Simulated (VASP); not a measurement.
Here is a VASP 6.6.1 calculation.

The input run.py:

```python
from ase import Atoms
from ase.calculators.vasp import Vasp
from ase.eos import EquationOfState
from ase.io import Trajectory
from ase.units import GPa

atoms = Atoms(
    ['Zr', 'H'],
    cell=[[2.91946, 0.0, 0.0], [0.0, 2.91946, 0.0], [0.0, 0.0, 2.91946]],
    scaled_positions=[[0.0, 0.0, 0.0], [0.5, 0.5, 0.5]],
    pbc=True,
)
calc = Vasp(
    directory='calc',
    xc='pbe',
    pp='PBE',
    setups='gw',
    prec='Accurate',
    encut=550,
    ediff=1e-06,
    ismear=-1,
    sigma=0.02,
    lreal=False,
    lasph=True,
    nelm=80,
    algo='Normal',
    isif=2,
    lwave=False,
    lcharg=False,
    lnoncollinear=True,
    lorbit=11,
    lmaxmix=4,
    ldautype=2,
    ldauprint=1,
    ivdw=12,
    ldau_luj={'Zr': {'L': 2, 'U': 4, 'J': 1.0}},
    kpts=[7, 7, 7],
    gamma=True,
)
atoms.calc = calc
cell = atoms.cell.copy()
volumes, energies = [], []
traj = Trajectory('eos.traj', 'w')
for x in [0.94, 0.96, 0.98, 1.0, 1.02, 1.04, 1.06]:
    atoms.set_cell(cell * x ** (1 / 3), scale_atoms=True)
    volumes.append(atoms.get_volume())
    energies.append(atoms.get_potential_energy())
    traj.write(atoms)
    print(f'{x:5.2f} {volumes[-1]:12.5f} {energies[-1]:14.6f}')

v0, e0, B = EquationOfState(volumes, energies, eos='murnaghan').fit()
print(f'V0 = {v0:.4f} A^3, E0 = {e0:.6f} eV, B = {B / GPa:.2f} GPa')
```

Potentials or basis: VASP PAW PBE potentials, release 64 (Zr_sv_GW, H_GW).

Run with:

```bash
$ python run.py
```

(1) What does it give for the equilibrium volume?

(2) Estimate the bulk modulus.

Answers

(1) 12.55 Å³/atom (rough: see the caveat).

(2) 100 GPa (rough).

Caveat: the fit is doubtful: noisy points or a state that changes with volume; the U is typed as a test and isn't derived for this compound.

Run time: the PBE+D3(BJ)+U equation of state behind this (2 atoms in its input) took 26 min of wall time on one MPI rank of AMD EPYC 7571. The host was shared, so the time is rough.
